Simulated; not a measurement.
# FeCo, a cell with some sites substituted

```
Co Fe
1.0
     2.92156    0.00046   -0.00079
     0.00046    2.94069    0.00686
    -0.00079    0.00686    2.93837
Co Fe
1 1
Direct
  0.50182 0.48179 0.54662
  0.98427 0.97447 0.01388
```

Single point with PBE, with U_eff = 3.84 eV on Co d, U_eff = 2.65 eV on Fe d (all-electron-ortho-atomic projectors), non-collinear spin. Cutoff 420 eV, PAW datasets, 6×6×6 (shifted by 0, 0.5, 0.5 steps) k mesh, fermi-dirac filling (width 0.1 eV).

Magnetic state (reached from a saved solution, and it need not be the lowest): Co1 along (0.98, 0.00, -0.17), Fe2 along (0.98, 0.00, -0.17).

**Question.** What does the stress say?

**Answer.** The pressure is -3.8 GPa (compression positive), so with the atoms held at these fractions the cell would first shrink. The principal stresses -4.9, -4.2, -2.4 GPa differ, so its shape would change too.

**Question.** Metal or insulator?

**Answer.** It is a metal, with about 0.96 states/eV a cell as the mean within 0.25 eV of the Fermi level, mostly Fe d (48 %), Fe s (13 %) and Co s (13 %).

**Question.** Describe some of the short contacts.

**Answer.** Co–Fe at 2.45 Å: least valence density 0.35 e/Å³ and ELF 0.27 there. These are pseudo-fields; inside the PAW spheres they differ from the all-electron ones.

**Question.** How large are the moments?

**Answer.** Co1 1.76, Fe2 3.07 μB of spin moment in Bader basins; net size 4.83 μB a cell.

**Question.** Give the Bader charges.

**Answer.** Bader charges in e: Fe +0.26, Co -0.26. In the mean Fe gives up most and Co takes most.

Origin: a cell with some sites substituted, so it need not be a known compound. Caveats: the k mesh is coarse if the cell is a metal.

The run behind this (2 atoms in its input) needed 32 s on 2 threads (processor not recorded). The program was a development build.
